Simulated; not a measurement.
# Two states of NiCl2

```
Ni Cl
1.0
     5.58888    0.00000    0.00000
     0.00000    5.58888    0.00000
     0.00000    0.00000    3.67386
Ni Cl
2 4
Direct
  0.00000 0.00000 0.00000
  0.50000 0.50000 0.50000
  0.30400 0.30400 0.00000
  0.69600 0.69600 0.00000
  0.80400 0.19600 0.50000
  0.19600 0.80400 0.50000
```

Method: PBE, with U_eff = 2.31 eV on Ni d (all-electron-ortho-atomic projectors); PAW, plane waves to 420 eV, 4×4×6 Γ-centred mesh, fermi-dirac occupations (width 0.0212 eV), atoms fixed.

State A: Ni1 up, Ni2 up (collinear spin). State B: Ni1 down, Ni2 up (collinear spin).

Problem. Which state is lower, and how do they differ?

Solution. State B is lower by 31.8 meV an atom at zero smearing.

```tsv
state	free energy (meV/atom)	largest moment in a small sphere (μB)	net moment (μB/cell)	gap on mesh (eV)	pressure (GPa)	largest force (eV/Å)
A	31.8	1.59	4.00	0.87	2.1	0.01
B	0.0	1.51	0.00	1.47	1.3	0.01
```

Origin: a known structure type with other elements, at an estimated volume, so it need not be a known compound. Caveats: gaps of Fe, Co and Ni magnets come out low on these datasets.

Run times: of two timed runs behind this (inputs of 6 atoms), the shorter needed 65 s of wall time and the longer 2.4 min, on one thread (processor not recorded). The program was a development build.
